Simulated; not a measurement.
# RaF2 (fluorite): exact exchange against the cheap answer (a further series)

The task here is to estimate one member of a computed series from the others.

Computed with an electronic-structure code (DFT at several levels, plane waves, PAW, unless a step's input says otherwise).

### The structure to begin with

The structure is cubic, space group Fm-3m (No. 225). The conventional cell has a = 6.368 Å, b = 6.368 Å, c = 6.368 Å, α = 90.00°, β = 90.00°, γ = 90.00°. Around Ra (site symmetry m-3m) lie 8 F at 2.76 Å. F (site symmetry -43m) is surrounded by 4 Ra at 2.76 Å.

Coordinates:

```
Ra F
1.0
     0.00000    3.18400    3.18400
     3.18400    0.00000    3.18400
     3.18400    3.18400    0.00000
Ra F
1 2
Cartesian
  0.0000 0.0000 0.0000
  1.5920 1.5920 1.5920
  4.7760 4.7760 4.7760
```

At PBE, an earlier run found 1.87 GPa for this cell of 21.519 Å³/atom (6×6×6 mesh), mesh gap 6.09 eV.

The cell stays fixed from here on.

Levels to run, all on a 4×4×4 mesh: revPBE0; HSE06 form (fraction 0.4); HSE06 form (fraction 0.35). Hardware: 4 threads of Arm Neoverse V1, shared host.

An earlier series ran PBE on this mesh: volume 21.519 Å³/atom, pressure 1.87 GPa, mesh gap 6.07 eV.

The first run:

File input.yaml:

```yaml
crystal:
  lattice:
    - [0.0, 3.1840005424, 3.1840005424]
    - [3.1840005424, 0.0, 3.1840005424]
    - [3.1840005424, 3.1840005424, 0.0]
  atoms:
    - { symbol: Ra, position: [0.0, 0.0, 0.0] }
    - { symbol: F, position: [0.25, 0.25, 0.25] }
    - { symbol: F, position: [0.75, 0.75, 0.75] }
basis:
  ecutwfc: 600
  ecutrho_ratio: 5
kpoints:
  mp_grid: { grid: [4, 4, 4] }
hamiltonian:
  xc: revpbe0
scf:
  occupations: { method: gaussian, width: 0.05 }
  n_extra_bands: 10
output:
  forces: true
  stress: true
  eigenvalues: true
  populations: true
  dos: { projected: true, de: 0.02 }
```

Run with:

```bash
$ dft run input.yaml --threads 4 --pin off --max-ram 6144MiB --backend cpu --events-out ev --progress --plain --runs-dir out
```

Steps of the session up to this table: revPBE0; HSE06 form (fraction 0.4); HSE06 form (fraction 0.35).

One of the session's tables, all rows but one given; the rest of the session is left out.

It belongs to the step «The sweep». 

| level | gap on the mesh (eV) | pressure (GPa) |
| --- | --- | --- |
| PBE (earlier series) | 6.07 | 1.9 |
| revPBE0 | ? | ? |
| HSE06 form (fraction 0.4) | 9.10 | 0.2 |
| HSE06 form (fraction 0.35) | 8.71 | 0.4 |

Q: Estimate the row for revPBE0 from the others.

The run gave: gap on the mesh (eV): 8.93; pressure (GPa): 2.3. In the column «gap on the mesh (eV)» it lies between HSE06 form (fraction 0.35) (8.71) and HSE06 form (fraction 0.4) (9.10).

Against 6.07 eV at PBE, the runs with exact exchange give 8.71 (HSE06 form (fraction 0.35)) to 9.10 eV (HSE06 form (fraction 0.4)). Gaps are over this coarse mesh alone, and total energies of different levels can't be compared. The program warned that the SCF threshold is loose for the stress of this hybrid run.

Limits of these values: Warnings in the runs' records: stress scf threshold loose, stress exchange threshold loose.

Cost: 5 timed runs behind this (inputs of 3 atoms) took 0.91 to 63 s of wall time each (median 62 s), on 4 threads of Arm Neoverse V1. For example: PBE single point (2 runs), 0.91 to 1.1 s each; revPBE0 single point, 62 s. This isn't a like-for-like benchmark. The machines were shared with other jobs. The program was a development build.
